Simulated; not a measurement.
Put Si3B2C2 in I-4m2 (No. 119): Si on 4e, 2d, 4e and 2a; B on 4f and 4e; C on 4f and 4f. The guess for Si3B2C2 was proposed by analogy with related compounds.

The calculation used DFT PBE, scalar-relativistic, plane waves, PAW. Cutoff 420 eV, Γ-centred mesh, Gaussian smearing, no spin polarisation.

The zero of energy is the elements' standard structures at the same level; no fitted shifts are applied.

Task: Give the relaxed lattice parameters and positions.

Result:

Space group I-4m2 (No. 119). a = 3.127 Å, b = 3.127 Å, c = 30.197 Å, α = 90.00°, β = 90.00°, γ = 90.00°
| atom | site | symmetry | x | y | z |
| --- | --- | --- | --- | --- | --- |
| Si | 4e | 2mm. | 0.0000 | 0.0000 | 0.1442 |
| Si | 2d | -4m2 | 0.5000 | 0.0000 | 0.2500 |
| Si | 4e | 2mm. | 0.0000 | 0.0000 | 0.4279 |
| Si | 2a | -4m2 | 0.0000 | 0.0000 | 0.0000 |
| B | 4f | 2mm. | 0.0000 | 0.5000 | 0.1885 |
| B | 4e | 2mm. | 0.5000 | 0.5000 | 0.2059 |
| C | 4f | 2mm. | 0.5000 | 0.0000 | 0.3921 |
| C | 4f | 2mm. | 0.0000 | 0.5000 | 0.0360 |

Around Si on a site of symmetry 2mm lie 2 C at 1.91 Å and 2 B at 2.06 Å; around Si on a site of symmetry -4m2 lie 4 B at 2.05 Å; B on its first site is surrounded by 2 B at 1.65 Å and 2 Si at 2.06 Å; around C on its first site lie 4 Si at 1.90–1.91 Å; 4 more sites not described. Another local minimum with the same sites may exist.

Task: Where does its energy lie, and is it a metal?

Result: The energy over the elements is +0.06 eV/atom and the gap on the 14×14×14 mesh of the 14-atom cell is 0 eV (a metal). The separate elements lie lower, so it is unstable against them.

The last run used Gaussian smearing of 0.10 eV. The reference form of C is held partly by dispersion forces, which this level lacks. Symmetry constrained the relaxation, so the result can be a saddle point.

Wall-clock times with 14 atoms in the input, where recorded: PBE single point (2 runs), 45 to 49 s each on 4 threads; PBE cell relaxation (2 runs), 1.7 to 4.5 min each on 1 to 4 threads. They ran on Intel Xeon Platinum 8259CL (Skylake/Cascade Lake). Launch command of the longest: `dft run input.yaml --threads 1 --pin off --max-ram 2560MiB --backend cpu --events-out ev --progress --plain --runs-dir out`. The times give a sense of scale, and aren't a controlled comparison. The hosts were shared with other jobs. The program was a development build.
